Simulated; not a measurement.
Computed with an electronic-structure code, DFT PBE, scalar-relativistic, plane waves, PAW. All cells share a 420 eV cutoff and Γ-centred k meshes spaced about 0.3 Å⁻¹ or finer (0.25 for metals, 2π included). No spin polarisation in the final relaxations.

All energies are static (0 K, no zero-point motion). All come from trial cells, and lower structures may exist.

Problem. Order these relaxed structures of Nb₃B₅ by energy, lowest first, with the energy over the lowest of them.
1.

```xyz
8
Lattice="5.0230 0.0000 0.0000 0.0000 5.0230 0.0000 0.0000 0.0000 3.2934" Properties=species:S:1:pos:R:3 pbc="T T T"
Nb    2.5115    0.0000    0.3654
Nb    0.0000    2.5115    0.3654
Nb    2.5115    2.5115    2.0315
B     0.9019    0.9019    2.0063
B     4.1211    4.1211    2.0063
B     4.1211    0.9019    2.0063
B     0.9019    4.1211    2.0063
B     0.0000    0.0000    3.2231
```

2.

```xyz
8
Lattice="5.4080 0.0000 0.0000 -2.7040 4.6835 0.0000 0.0000 0.0000 3.2152" Properties=species:S:1:pos:R:3 pbc="T T T"
Nb    1.8262    3.1631    1.6076
Nb    1.7555    0.0000    1.6076
Nb   -0.8778    1.5203    1.6076
B    -1.7715    3.0684    0.0000
B     0.0000    3.1223    0.0000
B     0.9325    1.6151    0.0000
B     2.7040    1.5612    0.0000
B     3.5430    0.0000    0.0000
```

3.

```xyz
8
Lattice="3.1213 0.0000 0.0000 -1.5606 2.7031 0.0000 0.0000 0.0000 9.6429" Properties=species:S:1:pos:R:3 pbc="T T T"
Nb    0.0000    0.0000    1.5213
Nb    0.0000    0.0000    8.1216
Nb    0.0000    0.0000    4.8214
B     0.0000    1.8021    0.0000
B     0.0000    1.8021    3.1770
B     1.5606    0.9010    3.1231
B     0.0000    1.8021    6.4659
B     1.5606    0.9010    6.5198
```

Solution. 2 (0 meV/atom), 3 (60 meV/atom), 1 (457 meV/atom). Forms: 2 P-62m; 3 P-6m2; 1 P4mm. Counting B atoms around Nb (those within 1.25 times the shortest such distance or 1.15 times the sum of covalent radii; a slash parts the counts of unlike sites): cell 2 has Nb 10; cell 3 has Nb 9/12; cell 1 has Nb 4/10. Cell 2 holds B–B nets (shortest 1.77 Å); cell 3 holds B–B nets (shortest 1.80 Å); cell 1 holds B–B units of three or more atoms (shortest 1.76 Å).

With atoms moved at random, P-62m and P-6m2 came back. Without a clear test, and held by symmetry: P4mm. Some candidate types were left out of the draw beforehand, so a known form may be missing.

Run times: 6 of the runs behind this (PBE cell relaxation; inputs of 8 atoms) needed 15 to 92 s of wall time each (median 58 s), on one thread of Intel Xeon Platinum 8175M (Skylake/Cascade Lake). Launch command: `dft run input.yaml --threads 1 --pin off --max-ram 2560MiB --backend cpu --events-out ev --progress --plain --runs-dir out`. The hosts were shared, and the program was a development build.
